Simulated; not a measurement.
# Property card of a SiO2 sheet

It was reached by relaxing an invented guess, and it needn't be the stable form of this composition.

Computed with an electronic-structure code, DFT PBE+D3(BJ), scalar-relativistic, plane waves, PAW. Settings: cutoff 420 eV, Γ-centred mesh 12×12×1 on the computed 6-atom cell, Gaussian smearing of 0.02 eV; no spin polarisation.

Only a and b repeat, and vacuum parts the sheet from its images along c.

```
CELL_PARAMETERS angstrom
2.68753 0.00000 0.00000
-1.34376 2.32748 0.00000
0.00000 0.00000 37.22345
ATOMIC_POSITIONS crystal
Si 0.56234 0.12468 0.21975
Si 0.56346 0.12691 0.34420
O 0.89570 0.79141 0.24435
O 0.22902 0.45803 0.19509
O 0.89681 0.79363 0.36885
O 0.23013 0.46026 0.31959
```

The zero of energy is the elements' standard structures at the same level (O₂ as a molecule); no fitted shifts are applied.

```json
{
 "Layer group": "p-3m1 (No. 72)",
 "In-plane cell": "a = 2.688 Å, b = 2.688 Å, γ = 120.0°",
 "Area per atom": "1.04 Å²",
 "Thickness between the outermost nuclei": "6.47 Å",
 "Energy over the elements": "−2.511 eV/atom",
 "Band gap over mesh and path": "6.44 eV",
 "Löwdin character of the top 1 eV of the valence band": "O 2p 97 %",
 "Löwdin character of the lowest 1 eV of the conduction band": "Si 3s 46 %, O 2s 25 %, O 2p 14 %, unprojected 10 %",
 "Bader charges (e)": "Si1 3.24, Si2 3.24, O3 -1.62, O4 -1.62, O5 -1.62, O6 -1.62"
}
```

Levels along Γ–C, in eV from a zero inside the gap, sorted by energy at each point. Points in fractions of the primitive reciprocal vectors: Γ (0.000 0.000 0.000), C (-0.667 0.333 0.000).
| point | k (1/Å, with 2π) | band 13 | band 14 | band 15 | band 16 | band 17 | band 18 | band 19 |
| --- | --- | --- | --- | --- | --- | --- | --- | --- |
| Γ | 0.000 | -4.24 | -4.24 | -4.23 | -3.63 | 3.23 | 3.67 | 5.12 |
| - | 0.223 | -4.29 | -4.25 | -3.94 | -3.43 | 3.67 | 4.07 | 5.41 |
| - | 0.445 | -4.45 | -4.42 | -3.65 | -3.24 | 4.66 | 4.95 | 5.98 |
| - | 0.668 | -4.84 | -4.81 | -3.53 | -3.23 | 5.73 | 5.86 | 6.71 |
| - | 0.891 | -5.31 | -5.03 | -3.50 | -3.34 | 6.42 | 6.43 | 7.65 |
| - | 1.113 | -4.97 | -4.66 | -3.56 | -3.54 | 6.78 | 6.78 | 8.61 |
| - | 1.336 | -4.49 | -4.24 | -3.81 | -3.71 | 7.09 | 7.14 | 9.49 |
| C | 1.559 | -4.11 | -4.11 | -3.92 | -3.92 | 7.26 | 7.35 | 10.06 |

The last run used a 12×12×1 mesh for its 6-atom cell and Gaussian smearing of 0.02 eV. Kohn–Sham gaps at this level usually fall short of measured ones.

One of the runs behind this, the PBE+D3(BJ) single point (6 atoms in its input), needed 1.8 min (wall time) on one thread of Intel Xeon 6975P-C (Granite Rapids), with a peak memory of 0.74 GiB. Launch command: `dft run input.yaml --threads 1 --pin off --max-ram 2560MiB --backend cpu --events-out ev --progress --plain --runs-dir out`. The host was shared, so the time is rough. The program was a development build.
